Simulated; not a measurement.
Structure search for Sr4LiS2

Computed with DFT PBE, scalar-relativistic, plane waves, PAW. Settings: cutoff 420 eV, Γ-centred meshes spaced at most about 0.3 Å⁻¹, and about 0.25 Å⁻¹ or finer for metals (2π included), Gaussian smearing. No spin polarisation.

The zero of energy is the elements' standard structures at the same level; no fitted shifts are applied.

These are static total energies at zero pressure. The comparison covers the computed candidates alone. In R3m, P2/m, P3m1, Pmmm, R-3m an odd number of electrons in the primitive cell allows no gap without spin; a larger cell or a magnetic state could open one. A magnetic state wasn't ruled out in cells without spin, among them R3m, P2/m, P3m1, Pmmm, R-3m. The reference form of S is held partly by dispersion forces, which this level lacks.

Invented guesses were relaxed alike, and ends that match in structure were merged. ΔE counts from the first row. Coordination counts Li or Sr atoms around S (for each partner element, those within 1.25 times its shortest distance or 1.15 times the sum of covalent radii, where it is the nearest in units of that sum or under 1.3; a slash parts the counts of unlike sites). The ends were matched against large subsets of the Crystallography Open Database and the Materials Project, so a missing match doesn't prove that a structure is unreported.

| # | reached from | type and space group | atoms | Å³/atom | coordination | ΔE (meV/atom) | gap on mesh (eV) | in databases |
| --- | --- | --- | --- | --- | --- | --- | --- | --- |
| 1 | a relaxed cell, shaken at random and relaxed again | R3m (No. 160) | 7 | 36.1 | S 6 | 0 | 0.00 | no match |
| 2 | LiNi2O4 type (P2/m) | P2/m (No. 10) | 7 | 36.0 | S 6 | 108 | 0.00 | no match |
| 3 | ZnIn2S4 type (P3m1) | P3m1 (No. 156) | 7 | 40.7 | S 4/6 | 181 | 0.00 | no match |
| 4 | random cell | Pmmm (No. 47) | 7 | 37.2 | S 4/6 | 221 | 0.00 | no match |
| 5 | random cell | R-3m (No. 166) | 7 | 42.2 | S 5 | 233 | 0.00 | no match |

The lowest: Space group R3m (No. 160), trigonal, a = 4.232 Å, c = 48.845 Å. Around Li lie 6 Sr at 3.65–3.74 Å and 6 Li at 4.23 Å; Sr on its first site is surrounded by 3 Li at 3.65 Å and 9 Sr at 4.23–4.40 Å; around Sr on its second site lie 6 S at 3.02 Å and 12 Sr at 4.23–4.30 Å; around Sr on its third site lie 3 S at 3.01 Å, 3 Li at 3.74 Å and 9 Sr at 4.23–4.30 Å; S on its first site is surrounded by 6 Sr at 3.01–3.02 Å; 2 more sites not described. Its energy over the elements is −1.14 eV/atom. A negative formation energy is needed for stability but isn't enough: competing phases decide. An observed structure of this formula, if there is one, may be missing.

```cif
data_structure
_symmetry_space_group_name_H-M 'R3m:H'
_symmetry_Int_Tables_number 160
_cell_length_a 4.2320
_cell_length_b 4.2320
_cell_length_c 48.8450
_cell_angle_alpha 90.000
_cell_angle_beta 90.000
_cell_angle_gamma 120.000
_cell_volume 757.60
loop_
_atom_site_label
_atom_site_type_symbol
_atom_site_symmetry_multiplicity
_atom_site_Wyckoff_symbol
_atom_site_fract_x
_atom_site_fract_y
_atom_site_fract_z
_atom_site_occupancy
Li1 Li 3 a 0.66667 0.33333 0.29706 1
Sr1 Sr 3 a 0.33333 0.66667 0.24153 1
Sr2 Sr 3 a 0.00000 0.00000 0.09400 1
Sr3 Sr 3 a 0.33333 0.66667 0.02160 1
Sr4 Sr 3 a 0.66667 0.33333 0.16652 1
S1 S 3 a 0.66667 0.33333 0.05776 1
S2 S 3 a 0.33333 0.66667 0.13035 1
```

The second: Space group P2/m (No. 10), monoclinic, a = 7.447 Å, b = 4.289 Å, c = 8.293 Å, β = 108.2°. Li is surrounded by 6 Sr at 3.31–3.33 Å; Sr on its first site has 3 S at 3.02 Å, 2 Li at 3.31 Å and 9 Sr at 4.25–4.30 Å; around Sr on its second site lie 3 S at 3.05–3.06 Å, 1 Li at 3.33 Å and 9 Sr at 4.29–4.35 Å; S on its first site has 6 Sr at 3.02–3.06 Å; 1 more site not described. Counting Li or Sr atoms around S, the first and the second both have S 6. Cells relaxed within their symmetry can be saddle points. Some structure types and database cells were kept out of the candidates from the start, so a known form may be missing.
